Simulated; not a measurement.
Two structures of MgH2 were relaxed with r2SCAN, without spin polarisation or spin-orbit coupling; one or both may be hypothetical. The fluorite (Fm-3m) cell is metallic, which makes its energy uncertain on these meshes, by up to tens of meV an atom.

- rutile (P4_2/mnm): space group P4_2/mnm (No. 136), tetragonal; conventional cell a = 4.485 Å, c = 2.996 Å, 10.05 Å³ an atom. Mg has 6 H at 1.93–1.94 Å; H has 3 Mg at 1.93–1.94 Å.
- fluorite (Fm-3m): it is cubic, Fm-3m (No. 225); conventional cell a = 4.730 Å, 8.82 Å³ an atom. Mg has 8 H at 2.05 Å; H has 4 Mg at 2.05 Å.

The second lies 112 meV an atom above the first.

Q: Which of the two does pressure favour?

A: The denser one, fluorite (Fm-3m): its volume is smaller by 10.05 − 8.82 = 1.23 Å³ an atom (12.2 %), so its enthalpy H = E + PV rises more slowly.

Q: Estimate the pressure at which their enthalpies meet, taking both as rigid.

A: P ≈ ΔE/ΔV = 112 meV/1.23 Å³ = 91.1 meV/Å³, and 1 meV/Å³ is 0.16022 GPa: P ≈ 14.6 GPa. It is an estimate: the open phase usually compresses more, which shrinks ΔV and raises the pressure, and barriers, vibrations and other phases are left out.

Q: What does the energy difference amount to in temperature?

A: ΔE/k_B = 112/0.08617 = 1300 K, or 4.3 times k_B T at 300 K (a scale, not a transition temperature); as a molar quantity, 10.8 kJ per mole of atoms.

Run times: 9 timed runs behind this (inputs of 3 to 6 atoms) took 1.5 to 21 s of wall time each (median 6.4 s), on 2 to 4 threads of Arm Neoverse V1 (where recorded). Among them: r2SCAN single point (2 runs), 2.5 to 6.4 s each; r2SCAN relaxation (2 runs), 7.9 to 16 s each. Each time covers all that its run computed. Some hosts were shared, and the program was a development build.
